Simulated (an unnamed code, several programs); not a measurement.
CuGaSe₂ as one 4-atom ordering (R3m) on the zincblende lattice, relaxed with r2SCAN in the unnamed code (plane waves, PAW): it is trigonal, R3m (No. 160); conventional cell a = 3.986 Å, c = 19.241 Å, 22.06 Å³ an atom. Around Cu lie 4 Se at 2.37–2.48 Å; around Ga lie 4 Se at 2.33–2.53 Å; around Se lie 1 Ga at 2.33 Å and 3 Cu at 2.37 Å; around Se lie 1 Cu at 2.48 Å and 3 Ga at 2.53 Å. The cell was then scaled with its shape and fractional coordinates held, which makes it stiffer than a relaxed compression. The calculation is spin-unpolarised, and the structure need not be a phase that has been made.

```
V (Å³/atom)  E (meV/atom)
     20.737         18.92
     22.061          0.00
     22.723          4.02
     23.385         15.17
```

Task: Pass a cubic E = c₀ + c₁u + c₂u² + c₃u³, with u = V − 22.227 Å³, through these points.

Result: c₀ = 0.26, c₁ = +3.148, c₂ = 9.325, c₃ = -0.8000 (meV and Å³).

Task: Where is the minimum, and what bulk modulus follows?

Result: dE/du = 0 at u = -0.165, so V₀ = 22.06 Å³. B = V₀ d²E/dV² = 22.06 × (2c₂ + 6c₃u) = 22.06 × 19.444 = 429 meV/Å³, and 1 meV/Å³ is 0.16022 GPa: 69 GPa. A third-order Birch-Murnaghan fit to all five points gives 22.06 Å³ and 68 GPa.

Task: Predict the energy and the pressure at the withheld volume, 21.399 Å³.

Result: With u = -0.828: E ≈ 4.50 meV and P = −dE/dV ≈ +2.23 GPa. The run gives 4.44 meV and, from its stress, +2.22 GPa.

Time and hardware: 5 of the runs behind this (r2SCAN single point; inputs of 4 atoms) needed 5.5 to 6.5 s of wall time each (median 5.7 s), on 2 threads of Intel Xeon 6975P-C (Granite Rapids). Launch command: `dft run input.yaml --threads 2 --pin off --max-ram 2764MiB --backend cpu --events-out ev --progress --plain --runs-dir out`. The hosts were shared, and the unnamed code was a development build.
